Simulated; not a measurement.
**Structure search: one ScAl₃ candidate**

These are results of DFT PBE, scalar-relativistic, plane waves, PAW, not measurements. Cutoff 420 eV, Gaussian smearing, Γ-centred meshes. Cell and atoms relax first on a coarse mesh and then on a finer one. In between, the cell is made exact in the group found at 0.06 Å. In metals the finer mesh still leaves noise of several meV/atom or more. The steps can't lower the symmetry of their start. No spin polarisation in the relaxation; trial moments died out in a coarse test.

The guess for ScAl₃ was made by a generator: random cell by space group and Wyckoff sites (P6/mmm, No. 191). Its size is a rough estimate.

```
Sc Al
1.0
     4.93452    0.00000    0.00000
    -2.46726    4.27342    0.00000
     0.00000    0.00000    3.51696
Sc Al
1 3
Direct
  0.00000 0.00000 0.00000
  0.50000 0.00000 0.00000
  0.00000 0.50000 0.00000
  0.50000 0.50000 0.00000
```

Energies over the elements count from the elements' standard structures at the same level, with no fitted energy shifts.

Q: Where does the relaxation end?

A: The symmetry stays P6/mmm (No. 191). The volume per atom grows by 7.9 %, from 18.5 to 20.0 Å³. The shortest distance goes from 2.47 Å (Sc–Al and Al–Al) to 2.84 Å (Sc–Al and Al–Al). The ratio c/a of the conventional cell changes by a factor of 0.71. The energy falls by about 0.93 eV/atom (the start's value is from the coarse mesh). Conventional cell: a = 5.683 Å, c = 2.861 Å. Sc has 6 Al at 2.84 Å and 2 Sc at 2.86 Å; around Al lie 2 Sc at 2.84 Å and 6 Al at 2.84–2.86 Å.

Space group P6/mmm (No. 191). a = 5.683 Å, b = 5.683 Å, c = 2.861 Å, α = 90.00°, β = 90.00°, γ = 120.00°
```csv
atom,site,symmetry,x,y,z
Sc,1a,6/mmm,0.0000,0.0000,0.0000
Al,3f,mmm,0.5000,0.0000,0.0000
```

Q: How does it come out in energy, and is it a metal?

A: The energy over the elements is +0.11 eV/atom and the gap on the 12×12×16 mesh of the 4-atom cell is 0 eV (a metal).

It can't be a ground state, since the elements alone are lower.

The last run used Gaussian smearing of 0.10 eV. Symmetry constrained the relaxation, so the result can be a saddle point. Another cell of ScAl3 relaxed alike, in Pm-3m, lies 0.56 eV/atom lower, so this cell isn't the stable form at this level.

Wall time of the runs with 4 atoms in the input, where recorded: PBE single point (2 runs), 2.5 to 12 s each; PBE cell relaxation (3 runs), 26 to 61 s each. They ran on one thread of Intel Xeon Platinum 8259CL (Skylake/Cascade Lake). Launch command: `dft run input.yaml --threads 1 --pin off --max-ram 2560MiB --backend cpu --events-out ev --progress --plain --runs-dir out`. The times give a sense of scale, and aren't a controlled comparison. The hosts were shared, and the program was a development build.
